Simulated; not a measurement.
## Structure relaxation of Cr

Theory: DFT PBEsol, scalar-relativistic, plane waves, PAW. Cutoff 420 eV, Γ-centred k mesh, Gaussian smearing, no spin polarisation in the final step.

The start puts Cr on the alpha-mercury structure type (R-3m, No. 166), at a guessed volume.

```xyz
1
Lattice="1.4118 0.8151 1.8232 -1.4118 0.8151 1.8232 0.0000 -1.6303 1.8232" Properties=species:S:1:pos:R:3 pbc="T T T"
Cr    0.0000    0.0000    0.0000
```

Cell and atoms relax at zero pressure; the relaxation can't lower the symmetry of the start. After a coarse first stage the cell is made exact in the group found at 0.06 Å.

Energies count from the standard state of Cr at the same level.

(1) Which crystal results?

(2) What are its volume, energy, density and gap?

Results:

(1) It keeps R-3m (No. 166). The result has the alpha-mercury structure. Conventional cell: a = 2.672 Å, c = 5.575 Å. Cr has 6 Cr at 2.42 Å and 6 Cr at 2.67 Å.

Space group R-3m:H (No. 166). a = 2.672 Å, b = 2.672 Å, c = 5.575 Å, α = 90.00°, β = 90.00°, γ = 120.00°
```json
{"atom": "Cr", "site": "3a", "symmetry": "-3m", "x": "0.0000", "y": "0.0000", "z": "0.0000"}
```

(2) The volume per atom is 11.49 Å³, the density is 7.52 g/cm³ and the energy over the standard structure is 0.36 eV/atom. The gap on the 27×27×27 mesh is 0 eV (a metal).

The final run used a 27×27×27 mesh on its 1-atom cell and 0.10 eV smearing. For metals, differences of a few meV/atom aren't resolved. A structure relaxed within its symmetry needn't be a true minimum.

Cost: 4 timed runs behind this needed 2.9 to 81 s of wall time each, on 1 to 4 threads (processor not recorded). For example: PBEsol single point, 2.9 s on one thread; PBEsol cell relaxation (2 runs), 5.1 to 81 s each on one thread. The times give a sense of scale, and aren't a controlled comparison. The program was a development build.
